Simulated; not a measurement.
input.yaml

```yaml
crystal:
  lattice:
    - [-1.703641854, 1.703641854, 1.703641854]
    - [1.703641854, -1.703641854, 1.703641854]
    - [1.703641854, 1.703641854, -1.703641854]
  atoms:
    - { symbol: Mg, position: [0.0, 0.0, 0.0] }
hamiltonian:
  xc: pbesol
  pseudopotentials:
    kind: paw
    paw:
      Mg: "pseudopotentials/Mg.paw"
basis:
  ecutwfc: 420
  fft_grid_basis: typed
kpoints:
  mp_grid: { grid: [14, 14, 14], shift: [0, 0, 0] }
magnetization:
  spin_polarized: false
scf:
  occupations: { method: fermi_dirac, width: 0.1 }
  lower_state_search: "off"
output:
  stress: true
```

Terminal output

```
Warning: the record states the generating functional pbe (its physics header spells it `PBE`), which answers neither for hamiltonian.xc's functional nor for the pbesol family's — results may be inconsistent (PPs are generated against a specific XC)
Engine: dft, x86_64-unknown-linux-gnu
Pseudopotentials: kind: paw
Pseudopotential: Mg, paw, valence charge 10, recommended cutoff 420 eV (normal) 
Functional definition: PBEsol
  exchange = pbesol_x
  correlation = pbesol_c
Crystal: 1 atoms, lattice volume = 19.779 Å³
Basis set: ecut = 420 eV, 381 PW (Γ)
Bands: 9, of which v1, the nominal top of the filled ones, is band 5 counted from 1 (4 counted from 0)
Symmetry: 48 space group operations
Space group: Im-3m (ITA 229), of the structure as read, at distance tolerance 2.7e-5 Å
k-points: 104 of 2744
Non-local potential: Mg, projectors of the file, l = 0: 3, l = 1: 2, l = 2: 1
PAW form: soft (Blöchl's): semilocal exchange-correlation on the pseudo side does not see the compensation charge
PAW frozen core: Mg, regenerated for the run's functional, and the local potential with it (the file was generated under x = pbe(κ = 0.804, μ = 0.2195149727645171), c = pbe(β = 0.06672455060314922))
PAW one-centre angular grid: Mg, 110 points (default); XC on 64 Gauss nodes
Initial density: superposition of atomic densities (neutral atoms: chi_scale 0, normalization atom), corrected by the library's trained network
Initial wavefunctions: pseudopotential atomic-orbital guess
Functional: x = pbesol(κ = 0.804, μ = 0.12345679012345678), c = pbesol(β = 0.046)
SCF iter   1: F=—  HF=-1911.984538 eV  |F-HF|=—  |Δ(HF+E_count)|=         —  Δρ=2.20e-3  dr2=3.73e-4  ethr=1.77e-3  ⟨swp⟩=5.3  Hψ=6535  notcnv=0
SCF iter   2: F=—  HF=-1911.983946 eV  |F-HF|=—  |Δ(HF+E_count)|=   5.92e-4  Δρ=6.81e-4  dr2=3.42e-5  ethr=3.73e-6  ⟨swp⟩=2.4  Hψ=2276  notcnv=0
SCF iter   3: F=—  HF=-1911.983908 eV  |F-HF|=—  |Δ(HF+E_count)|=   3.84e-5  Δρ=1.20e-4  dr2=1.09e-6  ethr=3.42e-7  ⟨swp⟩=2.0  Hψ=1454  notcnv=0
SCF iter   4: F=—  HF=-1911.983908 eV  |F-HF|=—  |Δ(HF+E_count)|=   2.23e-8  Δρ=5.66e-5  dr2=1.98e-7  ethr=1.09e-8  ⟨swp⟩=2.0  Hψ=1455  notcnv=0
iter 5 did not close the SCF: its close was put off for the readings that it lacked (scf_convergence_deferred on its scf_iter line)
SCF iter   5: F=-1911.983908 eV  HF=-1911.983908 eV  |F-HF|=8.26e-8  |Δ(HF+E_count)|=   2.53e-7  Δρ=2.37e-5  dr2=3.41e-8  ethr=1.98e-9  ⟨swp⟩=2.0  Hψ=1352  notcnv=0
SCF iter   6: F=-1911.983908 eV  HF=-1911.983908 eV  |F-HF|=1.82e-9  |Δ(HF+E_count)|=   5.10e-8  Δρ=3.56e-6  dr2=7.28e-10  ethr=3.41e-10  ⟨swp⟩=2.0  Hψ=3333  notcnv=0
SCF 1 converged in 6 iterations: F = -1911.983908 eV  dr2 = 7.28e-10
SCF converged after 6 iterations
Free energy (F): -1911.983908 eV
Harris-Foulkes:  -1911.983908 eV  (|F-HF|=1.82e-9)
Internal energy: -1911.971513 eV  (E = F + TS)
E sigma→0 (E₀):  -1911.977711 eV
Entropy (-TS):   -0.012394 eV (-12.394 meV/atom)
Fermi energy:    6.984052 eV
--- Per-component energies (eV) ---
  E_band       = -342.304154
  E_kinetic    = 75.916094
  E_local      = -1560.159111  (includes V_loc(G=0)·N_el)
  E_nonlocal   = 96.402566
  E_hartree    = 554.481283
  E_xc         = -28.754173
  E_vxc        = -37.298541  (∫ρ·V_xc dr)
  E_paw        = -280.922198  (= ΣΔE_a)
  E_vpaw       = -26.128745  (= ΣTr[D̂ρ^β])
  E_aug_tail   = -0.000002  (compensation charges beyond the density's cutoff)
  E_ewald      = -768.994835
  E_core_change = 0.058862  (= ΣΔE_core)
  E_smearing   = -0.012394  (= −TS)
  E_closure    = 0.000000  (closes the sum)
  Σ components = -1911.983908   (vs F -1911.983908, Δ=0.00e0)
--- Stress (GPa, compression-positive) ---
        6.090801       0.000000      -0.000000
        0.000000       6.090801       0.000000
        0.000000      -0.000000       6.090801
  P = ⅓ Tr σ = 6.0908 GPa (60.908 kbar)
```

Time and hardware: the PBEsol equation of state behind this took 0.4 s of wall time on 2 threads of Intel Xeon 6975P-C (Granite Rapids). The host was shared, so the time is rough. The program was a development build.
